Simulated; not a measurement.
Molecular dynamics on a 1×1×1 supercell (4 atoms) of InGaAs2 (ordering on zincblende), relaxed with r2SCAN. Forces come from PBE in a plane-wave code: a Langevin thermostat at fixed volume, 600 K, steps of 1 fs. Computed, non-magnetic; the trajectory is short and the cell small, so nothing here is a converged average. The structure comes from a prototype and may be hypothetical.

```yaml
crystal:
  lattice:
    - [2.0828440001, 1.202530544, 6.8182496339]
    - [-2.0828440001, 1.202530544, 6.8182496339]
    - [0.0, -2.4050610883, 6.8182496338]
  atoms:
    - { symbol: Ga, position: [0.999885315, -0.000114685, -0.000114685] }
    - { symbol: In, position: [0.4995097794, 0.4995097794, 0.4995097794] }
    - { symbol: As, position: [0.3703333142, 0.3703333142, 0.3703333142] }
    - { symbol: As, position: [0.8802715914, 0.8802715914, 0.8802715914] }
kpoints:
  mp_grid: { grid: [4, 4, 4] }
hamiltonian:
  xc: pbe
scf:
  occupations: { method: fermi_dirac, width: 0.052 }
md:
  ensemble: nvt_langevin
  temperature: 600
  timestep: 1.0
  n_steps: 40
  initial_velocities: maxwell_boltzmann
  seed: 7993
```

Run as `dft run input.yaml --threads 4 --pin off --max-ram 3686MiB --backend cpu --events-out ev --progress --plain --runs-dir out`.

Q: It ran on 4 threads of Arm Neoverse V2 (shared host). About how long did it take, and how much host memory at the peak?

A: About 67 s, with a peak of 0.5 GiB.

Q: How do temperature and energy develop?

A: The temperature starts at 450 K, is lowest at step 37 (162 K, 37 fs) and ends at 239 K. The thermostat hasn't had time to restore it. The atoms start on their lattice sites with kinetic energy alone, so much of it first passes into potential energy. The first value is 3/4 of the setting, since velocities are drawn without the motion of the centre of mass and T is counted over all atoms. By the last step the atoms have moved 0.11 Å in the root mean square, the drift of the whole cell taken out, 0.15 Å at most.
```tsv
step	t (fs)	T (K)	free energy F from step 0 (meV/atom)	kinetic energy (meV/atom)	largest force (eV/Å)
0	0	450	0.0	58.2	0.10
1	1	530	0.0	68.6	0.08
2	2	516	0.0	66.7	0.09
3	3	543	0.0	70.2	0.10
4	4	434	0.2	56.1	0.12
5	5	409	0.4	52.9	0.13
6	6	420	0.6	54.2	0.15
7	7	401	0.9	51.9	0.18
8	8	462	1.2	59.7	0.21
9	9	406	1.5	52.5	0.24
10	10	422	1.8	54.6	0.26
11	11	436	2.2	56.3	0.29
12	12	465	2.6	60.1	0.31
13	13	488	3.0	63.1	0.34
14	14	496	3.5	64.1	0.37
15	15	463	4.1	59.8	0.41
16	16	417	4.8	53.9	0.44
17	17	486	5.4	62.8	0.48
18	18	499	6.2	64.6	0.51
19	19	560	7.0	72.4	0.54
20	20	481	7.9	62.1	0.58
21	21	458	8.9	59.3	0.61
22	22	451	9.9	58.4	0.65
23	23	370	10.7	47.8	0.68
24	24	376	11.5	48.6	0.70
25	25	297	12.3	38.3	0.72
26	26	256	12.9	33.1	0.74
27	27	265	13.4	34.2	0.75
28	28	273	14.1	35.2	0.76
29	29	303	14.9	39.2	0.77
30	30	257	15.5	33.3	0.77
31	31	263	16.1	34.0	0.78
32	32	269	16.7	34.8	0.78
33	33	244	17.3	31.5	0.79
34	34	212	17.9	27.4	0.79
35	35	209	18.7	27.0	0.80
36	36	177	19.5	22.9	0.80
37	37	162	20.3	20.9	0.81
38	38	191	21.1	24.7	0.83
39	39	202	21.9	26.1	0.84
40	40	239	22.8	30.9	0.85
```

Positions (Å) and forces (eV/Å) at step 40:
```
Ga   2.137   1.197   6.834     0.549   0.277  -0.239
In  -0.137   0.035  10.136     0.549  -0.385   0.529
As   0.125   0.028   7.557    -0.604  -0.309  -0.134
As  -0.041  -0.027  18.012    -0.494   0.417  -0.156
```
